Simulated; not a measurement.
The cell of Hf2S is invented: species swapped into a database cell of BaGe2 (I4_1/amd, No. 141), with S on the Ba sites and Hf on the Ge sites. Lengths were set from tabulated atomic sizes, so they are only a guess.

Space group I4_1/amd:1 (No. 141). a = 4.521 Å, b = 4.521 Å, c = 13.874 Å, α = 90.00°, β = 90.00°, γ = 90.00°
```
atom  site  symmetry       x       y       z
  Hf    8e      2mm. 0.5000  0.0000  0.3329
   S    4a      -4m2  0.0000  0.0000  0.0000
```

These are results of DFT PBE, scalar-relativistic, plane waves, PAW, not measurements. Cutoff 420 eV, Gaussian smearing, Γ-centred meshes. Cell and atoms relax first on a coarse mesh, the cell is then made exact in the group found at 0.06 to 0.08 Å, and last on a converged mesh; the steps can't lower the symmetry of their start. No spin polarisation.

A guess keeps its type if space group and coordination stay and the shape of the cell changes little (axis ratios within about 15 %, angles within 6°); the volume may change.

Problem. Will the relaxed cell still be of the starting type?

Solution. It doesn't keep its type. The symmetry stays I4_1/amd (No. 141). The volume per atom shrinks by 18.1 %, from 23.6 to 19.4 Å³. The shortest distance goes from 2.30 Å (Hf–Hf) to 2.55 Å (Hf–S). The ratio c/a of the conventional cell changes by a factor of 0.53. Counting neighbours within 15 % of an atom's shortest distance, the start has Hf 3, S 12 and the end Hf 5, S 6. In detail, at the end Hf has 3 S at 2.55–2.65 Å, 2 Hf at 2.91 Å, 5 Hf at 3.37–3.40 Å and 6 Hf at 3.79–3.96 Å; S has 6 Hf at 2.55–2.65 Å.

```
CELL_PARAMETERS angstrom
-2.61370 2.61370 4.24954
2.61370 -2.61370 4.24954
2.61370 2.61370 -4.24954
ATOMIC_POSITIONS crystal
Hf 0.45003 0.95003 0.50000
Hf 0.70003 0.70003 0.00000
Hf 0.04997 0.54997 0.50000
Hf 0.29997 0.29997 0.00000
S 0.00000 0.00000 0.00000
S 0.75000 0.25000 0.50000
```

The last run used an 8×8×8 mesh for its 6-atom cell and Gaussian smearing of 0.10 eV. Spin–orbit coupling, which can matter for Hf, is left out. A structure relaxed within its symmetry needn't be a true minimum. Another cell of the same search, in P6_3/mmc, lies 140 meV/atom lower, so this cell isn't the stable form at this level.

Run times: 4 of the runs behind this (inputs of 6 atoms; 1 unconverged or failed) lasted 89 s to 4.3 min of wall time each, on one thread of Arm Neoverse V1. Launch command: `dft run input.yaml --threads 1 --pin off --max-ram 2560MiB --backend cpu --events-out ev --progress --plain --runs-dir out`. The hosts were shared, and the program was a development build.
